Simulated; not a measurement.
**Relaxing BH3**

All numbers below come from DFT PBE, scalar-relativistic, plane waves, PAW.

The start puts BH3 on the AlF3 structure type (R-3c, No. 167), with B in place of Al, H in place of F, at a guessed volume.

Input of the last, converged step (default PAW datasets):

```yaml
crystal:
  lattice:
    - [2.8095708921, 0.0, 0.0]
    - [0.0, 2.8095708921, 0.0]
    - [0.0, 0.0, 2.8095708921]
  atoms:
    - { symbol: B, position: [0.0, 0.0, 0.0] }
    - { symbol: H, position: [0.0, 0.5, 0.0] }
    - { symbol: H, position: [0.0, 0.0, 0.5] }
    - { symbol: H, position: [0.5, 0.0, 0.0] }
basis:
  ecutwfc: 420
kpoints:
  mp_grid: { grid: [16, 16, 16] }
hamiltonian:
  xc: pbe
scf:
  occupations: { method: gaussian, width: 0.1 }
output:
  forces: true
  stress: true
  eigenvalues: true
relax:
  adjacent_minimum: "off"
  f_tol: 0.01
  max_steps: 80
  cell: { stress_tol: 0.05 }
```

Launched as:

```bash
dft run input.yaml --threads 1 --pin off --max-ram 2560MiB --backend cpu --events-out ev --progress --plain --runs-dir out
```

The run took 4.2 s on 1 thread of Intel(R) Xeon(R) 6975P-C (Granite Rapids), with other jobs on the host, peak memory 0.34 GiB.

End of the output:

```
SCF converged after 3 iterations
Free energy (F): -201.761317 eV
Harris-Foulkes:  -201.761317 eV  (|F-HF|=5.31e-11)
Internal energy: -201.760476 eV  (E = F + TS)
E sigma→0 (E₀):  -201.760897 eV
Entropy (-TS):   -0.000842 eV (-0.210 meV/atom)
Fermi energy:    3.142243 eV
--- Per-component energies (eV) ---
  E_band       = -20.529172
  E_kinetic    = 87.513926
  E_local      = -85.407433  (includes V_loc(G=0)·N_el)
  E_nonlocal   = 16.530025
  E_hartree    = 18.720907
  E_xc         = -58.414131
  E_vxc        = -72.123559  (∫ρ·V_xc dr)
  E_paw        = -80.014541  (= ΣΔE_a)
  E_vpaw       = -4.480457  (= ΣTr[D̂ρ^β])
  E_aug_tail   = -0.003481  (compensation charges beyond the density's cutoff)
  E_ewald      = -100.685747
  E_smearing   = -0.000842  (= −TS)
  E_closure    =  0.000000  (closes the sum)
  Σ components = -201.761317   (vs F -201.761317, Δ=0.00e0)
--- Forces (eV/Å), atoms counted from 1 ---
  atom   1  B      0.00000000     0.00000000     0.00000000
  atom   2  H      0.00000000     0.00000000     0.00000000
  atom   3  H      0.00000000     0.00000000     0.00000000
  atom   4  H      0.00000000     0.00000000     0.00000000
  max |Σ_I F_I| component: 1.21e-31 eV/Å
--- Stress (GPa, compression-positive) ---
       -0.003743       0.000000       0.000000
        0.000000      -0.003743       0.000000
        0.000000       0.000000      -0.003743
  P = ⅓ Tr σ = -0.0037 GPa (-0.037 kbar)
--- Relaxed structure (3 steps of the walk, 3 accepted, 1 SCFs on fresh bases) ---
  F+E_penalty+E_count = -201.76131738 eV   max|allowed force component| = 6.831e-32 eV/Å   (the final SCF, on the basis selected at the relaxed cell)
  cell:  # Å, volume = 22.1425 Å³
    - [2.808077, 0.000000, 0.000000]
    - [0.000000, 2.808077, 0.0]
    - [0.000000, 0.0, 2.808077]
  atoms:
    - { symbol: B, position: [0.000000, 0.000000, 0.000000] }
    - { symbol: H, position: [0.000000, 0.5, 0.000000] }
    - { symbol: H, position: [0.000000, 0.000000, 0.5] }
    - { symbol: H, position: [0.5, 0.000000, 0.000000] }
```

Total energies depend on the potentials used, so only differences within one code and one set of settings carry meaning.

The result has space group Pm-3m (No. 221). B has 6 H at 1.40 Å; H has 2 B at 1.40 Å.

Against the elements it lies at 0.44 eV/atom. The zero of energy is the elements' standard structures at the same level (H₂ as a molecule); no fitted shifts are applied.

The k mesh leaves about 4 meV/atom of noise in metals.

Symmetry constrained the relaxation, so the result can be a saddle point.